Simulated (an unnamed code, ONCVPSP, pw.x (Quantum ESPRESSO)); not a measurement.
## ruthenium: does the ONCV potential hold in the solid?

ruthenium, optimised norm-conserving Vanderbilt (ONCV), made with ONCVPSP 4.0.1.1 (patched build) (PBE, scalar-relativistic). Core [Ar] 3d10, reference 4s2 4p6 4d7 5s1. Waves: 4s+5s: rc 1.98 bohr, ncon 4, nbas 9, qcut 9.4 1/bohr, 3 projectors, debl 3.6 Ha; 4p: rc 1.98 bohr, ncon 3, nbas 7, qcut 8.3 1/bohr, 1 projector; 4d: rc 2.52 bohr, ncon 3, nbas 8, qcut 6.2 1/bohr, 1 projector. Local part: polynomial inside 1.38 bohr (lpopt 5, dvloc0 4 Ha). Core correction: none.

Crystal test: fcc Ru in pw.x 7.5, no spin, 15³ k-points, Fermi–Dirac smearing 0.01 Ry, cutoffs 65/260 Ry. The reference is all-electron LAPW (unnamed code) with the same functional, mesh and smearing; V0 and B0 come from Birch–Murnaghan fits to the pressures at five volumes. Errors are pseudo minus all-electron; Δ is the rms difference of the E(V) curves that follow from these fits, minima aligned, over ±6 % about the mean V0. Mesh and smearing are coarse, so the numbers serve the comparison and aren't converged zero-temperature values; the lattice is a test structure that the element need not adopt.

```json
{"V (Å³/atom)": "13.123", "P all-electron (GPa)": "18.67", "P pseudo (GPa)": "19.81"}
{"V (Å³/atom)": "13.469", "P all-electron (GPa)": "9.10", "P pseudo (GPa)": "9.95"}
{"V (Å³/atom)": "13.814", "P all-electron (GPa)": "0.83", "P pseudo (GPa)": "1.42"}
{"V (Å³/atom)": "14.159", "P all-electron (GPa)": "-6.32", "P pseudo (GPa)": "-5.96"}
{"V (Å³/atom)": "14.505", "P all-electron (GPa)": "-12.49", "P pseudo (GPa)": "-12.33"}
```

All-electron: a0 = 3.812 Å (V0 = 13.85 Å³/atom), B0 = 303.1 GPa.

Pseudopotential: mean pressure error (GPa): +0.62; a0 (Å): 3.815; a0 error (%): +0.06; B0 error (%): +2.3; Δ (meV/atom): 1.8.

**Question.** At the middle volume, how do free energy and pressure move when the wave cutoff is lowered (ecutrho kept at four times it)?

**Answer.**

| cutoff (Ry) | shift of F (meV/atom) | shift of P (GPa) |
| --- | --- | --- |
| 29 | +1593.2 | -75.00 |
| 39 | +215.6 | -12.66 |
| 52 | +12.8 | -1.17 |

Input at the middle volume:

```
&control
  calculation='scf', prefix='x', pseudo_dir='./', outdir='./tmp', tstress=.true., disk_io='low'
/
&system
  ibrav=0, nat=1, ntyp=1, ecutwfc=65, ecutrho=260, nbnd=16,
  occupations='smearing', smearing='fd', degauss=0.01
/
&electrons
  conv_thr=1e-09, mixing_beta=0.4, electron_maxstep=70
/
ATOMIC_SPECIES
Ru 1.0 Ru.UPF
CELL_PARAMETERS angstrom
  0.00000000 1.90442183 1.90442183
  1.90442183 0.00000000 1.90442183
  1.90442183 1.90442183 0.00000000
ATOMIC_POSITIONS crystal
Ru 0.0000 0.0000 0.0000
K_POINTS automatic
15 15 15 0 0 0
```

```bash
pw.x < Ru.scf.in > Ru.scf.out
```

Lines of the output:

```
Message from routine setup:
     using ibrav=0 with symmetry is DISCOURAGED, use correct ibrav instead
     lattice parameter (alat)  =       5.0895  a.u.
     unit-cell volume          =      93.2215 (a.u.)^3
     number of electrons       =        16.00
     number of Kohn-Sham states=           16
     kinetic-energy cutoff     =      65.0000  Ry
     charge density cutoff     =     260.0000  Ry
     scf convergence threshold =      1.0E-09
     Exchange-correlation= PBE
     number of k points=   120  Fermi-Dirac smearing, width (Ry)=  0.0100
     iteration #  1     ecut=    65.00 Ry     beta= 0.40
     total energy              =    -187.91968454 Ry
     estimated scf accuracy    <       0.11003838 Ry
     iteration #  2     ecut=    65.00 Ry     beta= 0.40
     total energy              =    -187.92817998 Ry
     estimated scf accuracy    <       0.00808641 Ry
     iteration #  3     ecut=    65.00 Ry     beta= 0.40
     total energy              =    -187.92889212 Ry
     estimated scf accuracy    <       0.00069486 Ry
     iteration #  4     ecut=    65.00 Ry     beta= 0.40
     total energy              =    -187.92893828 Ry
     estimated scf accuracy    <       0.00001995 Ry
     iteration #  5     ecut=    65.00 Ry     beta= 0.40
     total energy              =    -187.92893963 Ry
     estimated scf accuracy    <       0.00000206 Ry
     iteration #  6     ecut=    65.00 Ry     beta= 0.40
     total energy              =    -187.92894003 Ry
     estimated scf accuracy    <       0.00000012 Ry
     iteration #  7     ecut=    65.00 Ry     beta= 0.40
     total energy              =    -187.92894003 Ry
     estimated scf accuracy    <          7.7E-09 Ry
     iteration #  8     ecut=    65.00 Ry     beta= 0.40
     the Fermi energy is    23.5315 ev
!    total energy              =    -187.92894003 Ry
     estimated scf accuracy    <          4.9E-10 Ry
     smearing contrib. (-TS)   =      -0.00461609 Ry
     The total energy is F=E-TS. E is the sum of the following terms:
     one-electron contribution =     -32.25581620 Ry
     hartree contribution      =      27.21035150 Ry
     xc contribution           =     -19.80880076 Ry
     ewald contribution        =    -163.07005847 Ry
     convergence has been achieved in   8 iterations
          total   stress  (Ry/bohr**3)                   (kbar)     P=       14.15
```

The run at the middle volume (120 k-points, 8 iterations) took about 22 s on one core of a shared host (Intel(R) Xeon(R) Platinum 8488C, 96 threads, 744 GiB, load 106).
